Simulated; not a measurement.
MgBr2 in the 2H-MoS2-type structure, relaxed with r2SCAN+rVV10, was run under altered settings. All numbers are computed, without spin polarisation but where a row says otherwise.

```yaml
crystal:
  lattice:
    - [3.72313, 0.00000, 0.00000]
    - [-1.86157, 3.22433, 0.00000]
    - [0.00000, 0.00000, 13.27328]
  atoms:
    - { symbol: Mg, position: [0.33333, 0.66667, 0.25000] }
    - { symbol: Mg, position: [0.66667, 0.33333, 0.75000] }
    - { symbol: Br, position: [0.66667, 0.33333, 0.37525] }
    - { symbol: Br, position: [0.66667, 0.33333, 0.12475] }
    - { symbol: Br, position: [0.33333, 0.66667, 0.87525] }
    - { symbol: Br, position: [0.33333, 0.66667, 0.62475] }
```

The base run's other keys:
```yaml
kpoints:
  mp_grid: { grid: [6, 6, 2] }
hamiltonian:
  xc: hse06
scf:
  occupations: { method: fixed }
  n_extra_bands: 5
```

It takes 14 iterations with 3141 plane waves at 420 eV and 14 k points, and leaves a mean stress of +0.68 GPa. The gap over this mesh is 4.619 eV. It ran on 4 threads of Arm Neoverse N1, with other jobs on the host.

Outcomes, with energy and stress as changes against the base:
```
                                      setting    outcome  ΔF (meV/atom)  Δ mean stress (GPa)  gap on the mesh (eV)  iterations  wall time
    PBE hybrid, exx coeff 0.15, omega 0.1 1/Å  converged              –                 +0.4                 4.354          13       39 s
hamiltonian.xc: r2scan50 (cutoff then 500 eV)  converged              –                 -1.0                 7.306          22       82 s
                           basis.ecutwfc: 900    cut off              –                    –                     –          14    2.7 min
```
A dash marks a value that wasn't obtained or can't be compared. «Cut off» means the job's short time limit, which needn't be the setting's fault. Stress is positive in compression. The base took 41 s. The base's mesh is coarse for a hybrid, so its own values aren't converged.

- PBE hybrid, exx coeff 0.15, omega 0.1 1/Å. That is 15 % exact exchange, screened with ω = 0.1 1/Å, against HSE06's 25 % screened at 0.208 1/Å. The mean stress moves by +0.4 GPa and the gap on the mesh by -0.265 eV (to 4.354). Totals of different functionals aren't comparable.
- hamiltonian.xc: r2scan50. The cutoff follows the functional, from 420 to 500 eV. The mean stress moves by -1.0 GPa and the gap on the mesh by +2.687 eV (to 7.306). It's another functional on the same cell, so totals aren't comparable.
- basis.ecutwfc: 900. The run had no result when its short time limit came, after 14 iterations (the base needs 14).

The runs are scalar-relativistic, without spin-orbit coupling.

The stress of a hybrid is loosely converged in these runs.

The meshes of the hybrids are coarse, so their gaps aren't converged to the digits shown.
